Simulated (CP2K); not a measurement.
Crystal: ZrB.

```
CELL_PARAMETERS angstrom
3.30629 0.00000 0.00000
0.00000 3.35484 0.00000
0.00000 0.00000 2.94334
ATOMIC_POSITIONS crystal
Zr 0.00000 0.50000 0.14302
B 0.50000 0.00000 0.76847
```

The cell was built by a generator and needn't be a form met in nature.

Program: CP2K 2026.2. Alike in all runs: task atomic charges; level PBE; no spin polarisation; cell as given; k mesh 8 × 8 × 9; smearing fermi-dirac 0.05 eV. Hardware: 1 thread of Arm Neoverse V2 (shared host).

Order these runs on this cell by their wall time, lowest first.
A. potentials or basis POTENTIAL_UZH Zr GTH-PBE-q12, B GTH-PBE-q3; ccGRB-D basis; ADDED_MOS [13]
B. potentials or basis GTH_POTENTIALS Zr GTH-PBE-q12, B GTH-PBE-q3; SZV-MOLOPT-SR-GTH basis; ADDED_MOS [6]
C. potentials or basis POTENTIAL_UZH Zr GTH-PBE-q12, B GTH-PBE-q3; TZVP-MOLOPT-PBE-GTH basis; ADDED_MOS [13]

B (15 s), A (32 s), C (93 s).
